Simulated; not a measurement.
Tubes are rolled from the relaxed MoS2 monolayer (P-3m1, bond 2.43 Å, gap on the mesh 0.00 eV), with Mo inside where it is buckled; atoms and period are relaxed, and energies count from the flat sheet.

These are results of an electronic-structure code, DFT PBE, scalar-relativistic, plane waves, PAW, not measurements.

Plane waves to 420 eV, a k mesh through Γ of 1×1×24 on the computed 30-atom cell and Gaussian smearing (0.05 eV); no spin polarisation.

Start ((5,5)):

```
CELL_PARAMETERS angstrom
20.20000 0.00000 0.00000
0.00000 20.70000 0.00000
0.00000 0.00000 3.19309
ATOMIC_POSITIONS crystal
Mo 0.71312 0.54420 0.50000
Mo 0.64579 0.65800 0.00000
Mo 0.52277 0.71145 0.50000
Mo 0.39106 0.68413 0.00000
Mo 0.30096 0.58648 0.50000
Mo 0.28688 0.45580 0.00000
Mo 0.35421 0.34200 0.50000
Mo 0.47723 0.28855 0.00000
Mo 0.60894 0.31587 0.50000
Mo 0.69904 0.41352 0.00000
S 0.77065 0.61759 0.00000
S 0.64813 0.75038 0.50000
S 0.46903 0.78753 0.00000
S 0.30176 0.71485 0.50000
S 0.21021 0.56011 0.00000
S 0.22935 0.38241 0.50000
S 0.35187 0.24962 0.00000
S 0.53097 0.21247 0.50000
S 0.69824 0.28515 0.00000
S 0.78979 0.43989 0.50000
S 0.63949 0.50000 0.00000
S 0.61285 0.58001 0.50000
S 0.54310 0.62945 0.00000
S 0.45690 0.62945 0.50000
S 0.38715 0.58001 0.00000
S 0.36051 0.50000 0.50000
S 0.38715 0.41999 0.00000
S 0.45690 0.37055 0.50000
S 0.54310 0.37055 0.00000
S 0.61285 0.41999 0.50000
```

**Question.** Give the relaxed structure and its energy.

**Answer.** The free energy falls by 485 meV/atom.

```
excess energy (meV/atom)                              : 278.0
period (Å)                                            : 3.167
mean diameter (Å)                                     : 10.56
gap on the mesh (eV)                                  : 0
highest filled level or Fermi level under vacuum (eV) : 4.75
```

Relaxed structure:
```yaml
crystal:
  lattice:
    - [20.20000, 0.00000, 0.00000]
    - [0.00000, 20.70000, 0.00000]
    - [0.00000, 0.00000, 3.16722]
  atoms:
    - { symbol: Mo, position: [0.76549, 0.54577, 0.50000] }
    - { symbol: Mo, position: [0.68722, 0.68930, 0.00000] }
    - { symbol: Mo, position: [0.53747, 0.76054, 0.50000] }
    - { symbol: Mo, position: [0.37334, 0.73225, 0.00000] }
    - { symbol: Mo, position: [0.25767, 0.61529, 0.50000] }
    - { symbol: Mo, position: [0.23451, 0.45423, 0.00000] }
    - { symbol: Mo, position: [0.31278, 0.31070, 0.50000] }
    - { symbol: Mo, position: [0.46253, 0.23946, 0.00000] }
    - { symbol: Mo, position: [0.62666, 0.26775, 0.50000] }
    - { symbol: Mo, position: [0.74233, 0.38471, 0.00000] }
    - { symbol: S, position: [0.79288, 0.63061, 0.00000] }
    - { symbol: S, position: [0.65830, 0.77365, 0.50000] }
    - { symbol: S, position: [0.46322, 0.81214, 0.00000] }
    - { symbol: S, position: [0.28219, 0.73148, 0.50000] }
    - { symbol: S, position: [0.18442, 0.56234, 0.00000] }
    - { symbol: S, position: [0.20712, 0.36939, 0.50000] }
    - { symbol: S, position: [0.34170, 0.22635, 0.00000] }
    - { symbol: S, position: [0.53678, 0.18786, 0.50000] }
    - { symbol: S, position: [0.71781, 0.26852, 0.00000] }
    - { symbol: S, position: [0.81558, 0.43766, 0.50000] }
    - { symbol: S, position: [0.69230, 0.49382, 0.00000] }
    - { symbol: S, position: [0.65929, 0.60529, 0.50000] }
    - { symbol: S, position: [0.56545, 0.67655, 0.00000] }
    - { symbol: S, position: [0.44660, 0.68039, 0.50000] }
    - { symbol: S, position: [0.34817, 0.61530, 0.00000] }
    - { symbol: S, position: [0.30770, 0.50618, 0.50000] }
    - { symbol: S, position: [0.34071, 0.39471, 0.00000] }
    - { symbol: S, position: [0.43455, 0.32345, 0.50000] }
    - { symbol: S, position: [0.55340, 0.31961, 0.00000] }
    - { symbol: S, position: [0.65183, 0.38470, 0.50000] }
```

The run took 38 min on 4 threads of Arm Neoverse N1, with other jobs on the host, peak memory 5.7 GiB.